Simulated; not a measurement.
**Charge transition levels of Mn started on a Na site in rocksalt NaF**

Supercell of 64 atoms (a = 9.260 Å, b = 9.260 Å, c = 9.260 Å, α = 90.00°, β = 90.00°, γ = 90.00°), the single k point (¼, ¼, ¼) without its symmetry partners, the program with PAW and plane waves, without spin–orbit coupling. Each charge state was relaxed with PBEsol; other functionals are single points on PBEsol atoms; where several starts ran, each row takes the lowest. The valence top and gap of the host come from its small cell on a dense mesh, with the band extrema sought between the mesh points, lined up by the mean potential. Energies hold the monopole and alignment terms (assumed dielectric constant 5.1) and put the Fermi level at the host's valence top.

PBEsol (host gap 6.20 eV):

```
charge  energy less that of q = +1 (eV)  moment (μB)  nearest atoms to the placed atom or the middle of the vacant sites (Å)
    +1                            0.000          5.0                          F 2.14, F 2.14, F 2.14, F 2.14, F 2.14, F 2.14
    0*                            6.039          5.6                          F 2.21, F 2.22, F 2.22, F 2.22, F 2.22, F 2.22
   −1*                           12.776          5.0                          F 2.43, F 2.43, F 2.44, F 2.44, F 2.44, F 2.45
```

Q: Where do the PBEsol transition levels lie? A level (q/q′) is [E(q′) − E(q)]/(q − q′).

A: Among the charges computed, from the valence top: (+1/0) at 6.04 eV (with a starred state); (0/−1) at 6.74 eV (with a starred state), above the gap.

Q: With a host gap of 8.50 eV, estimate where HSE06 puts the levels of the charges +1, −1.

A: Among the charges computed, from the valence top: (+1/−1) at 8.45 eV, across charges that are missing here (it is a level only if those are never the lowest).

HSE06 (host gap 8.50 eV):

```csv
charge,energy less that of q = +1 (eV),moment (μB),nearest atoms to the placed atom or the middle of the vacant sites (Å)
+1,0.000,5.0,"F 2.14, F 2.14, F 2.14, F 2.14, F 2.14, F 2.14"
−1,16.894,5.0,"F 2.42, F 2.42, F 2.42, F 2.46, F 2.47, F 2.47"
```

* the charge sits partly or wholly in a band of the host, so this cell can't place a level with this state, and a match or miss with it says little.

A level within a few tenths of an eV of an edge may be shallow, or near the edge only because that functional's gap is too small. A cell of this size at one k point can't place a shallow carrier.

Semilocal functionals tend to spread a hole or an electron that a hybrid traps, and a hybrid on PBEsol atoms lacks the distortion that traps it.

Each state relaxed from few starts and may have missed a lower structure; the structure can change with the charge, also beyond the atoms listed.

By PBEsol the host's top filled band at this k point lies 0.04 eV below the valence top and its lowest empty band 0.55 eV above the conduction edge. A charge in those bands shifts the levels by as much, and the point-charge term doesn't apply to it.

A level outside the gap means that one of its two charge states isn't stable for a Fermi level in the gap, in this cell.

The +1 state is the expected Mn²⁺ on a Na⁺ site: its moment of 5.0 μB fits a high-spin 3d⁵ shell, whose exchange energy favours half filling. The listed Mn–F distances of 2.14 Å are shorter than the host's Na–F distance, as the smaller, more highly charged cation draws the fluorides inward. In HSE06 this state lies below the −1 state for Fermi levels through most of the gap.

Added electrons don't appear to fill the 3d shell, since high-spin d⁶ and d⁷ would lower the moment, yet the −1 state keeps 5.0 μB in both functionals. This suggests a spin-paired couple outside a still half-filled 3d shell, in a state of Mn 4s or host conduction character. The longer Mn–F distances there would fit weaker attraction and added repulsion, but the data don't establish a bound Mn⁰ centre or a deep electron trap. Whether Mn²⁺ can trap a hole remains open, because no charge above +1 was computed.

Timing: 17 timed runs behind this took 0.2 s to 4 min of wall time each (median 12 s), on 2 to 8 threads of Arm Neoverse V2 (where recorded), plus one NVIDIA GB200 or GB300 GPU for 7 of the runs. For example: PBEsol single point (6 runs), 0.2 to 20 s each on 2 to 8 threads, plus one NVIDIA GB300 GPU for one of the runs; PBEsol relaxation (2 runs, 64 atoms), 11 to 16 s each on one NVIDIA GB200 GPU, with 8 threads; HSE06 single point (8 runs), 4.3 s to 4 min each on 2 to 8 threads, plus one NVIDIA GB200 or GB300 GPU for 3 of the runs. The times give a sense of scale, and aren't a controlled comparison. Some machines were shared, so the times are rough. The program was a development build.
